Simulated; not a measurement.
## WO₃ at a changed volume — ¹⁷O NMR of the central transition

Cell: an entry of the Crystallography Open Database (COD), relaxed with PBE at fixed cell and then changed (volume scaled by 0.96).

```cif
data_WO3
_symmetry_space_group_name_H-M 'P2_1/c'
_symmetry_Int_Tables_number 14
_cell_length_a 5.1899
_cell_length_b 5.0587
_cell_length_c 7.5466
_cell_angle_alpha 90.000
_cell_angle_beta 92.050
_cell_angle_gamma 90.000
loop_
_atom_site_label
_atom_site_type_symbol
_atom_site_symmetry_multiplicity
_atom_site_Wyckoff_symbol
_atom_site_fract_x
_atom_site_fract_y
_atom_site_fract_z
W W 4 e 0.2550 0.2630 0.2863
O5 O 4 e 0.9584 0.0443 0.2083
O9 O 4 e 0.4494 0.9542 0.2084
O13 O 4 e 0.2519 0.3343 0.0077
```

One atom of each set is listed.

Level of theory: DFT, PBE, plane waves and PAW (field gradients read without the response of the frozen cores, which leaves them typically 4 to 6 % off), scalar-relativistic, 420 eV cutoff, Γ-centred 4×4×3 k-points, Fermi–Dirac smearing 0.02 eV.

¹⁷O has I = 5/2 and Q = -25.58 mb (Pyykkö 2018); at 21.1 T its Larmor frequency is ν₀ = 121.8 MHz. Only the quadrupole interaction is simulated: positions count from each site's isotropic chemical shift, and J coupling is left out, as are shift anisotropy and dipolar coupling, which fast spinning averages.

(1) What does the ¹⁷O spectrum (fast magic-angle spinning) show for each site?

## Answers

(1) 

| site | first shell | C_Q (MHz) | η | P_Q (MHz) | δ_QIS (ppm) | breadth (kHz) |
| --- | --- | --- | --- | --- | --- | --- |
| O5 | 2 W at 1.80–1.97 Å, angle 156° | -2.20 | 0.46 | 2.28 | -2.10 | 0.594 |
| O9 | 2 W at 1.81–1.96 Å, angle 150° | -2.51 | 0.13 | 2.52 | -2.57 | 0.695 |
| O13 | 2 W at 1.74–2.13 Å, angle 154° | -1.49 | 0.23 | 1.50 | -0.911 | 0.252 |

δ_QIS = −(ν_Q²/30ν₀²)[I(I+1) − 3/4](1 + η²/3) × 10⁶ ppm with ν_Q = 3|C_Q|/[2I(2I−1)]; it falls as 1/B₀² in ppm, and the breadth as 1/B₀ in kHz.

At O5 V_zz points along the shorter of its two bonds, to W (within 9°).

Without spin–orbit coupling the gradients at and beside W can be off by some per cent, at some sites by more. At this changed cell the PBE pressure is 16 GPa. The atoms aren't relaxed in the changed cell (largest force 1.0 eV/Å).

Cost: the run behind this (16 atoms in its input) needed 15 s of wall time on one thread of AMD EPYC 9R14 (Zen 4), with a peak memory of 0.58 GiB. Launch command: `dft run input.yaml --threads 1 --pin off --max-ram 3072MiB --backend cpu --events-out ev --progress --plain --runs-dir out`. The host was shared, so the time is rough. The program was a development build.
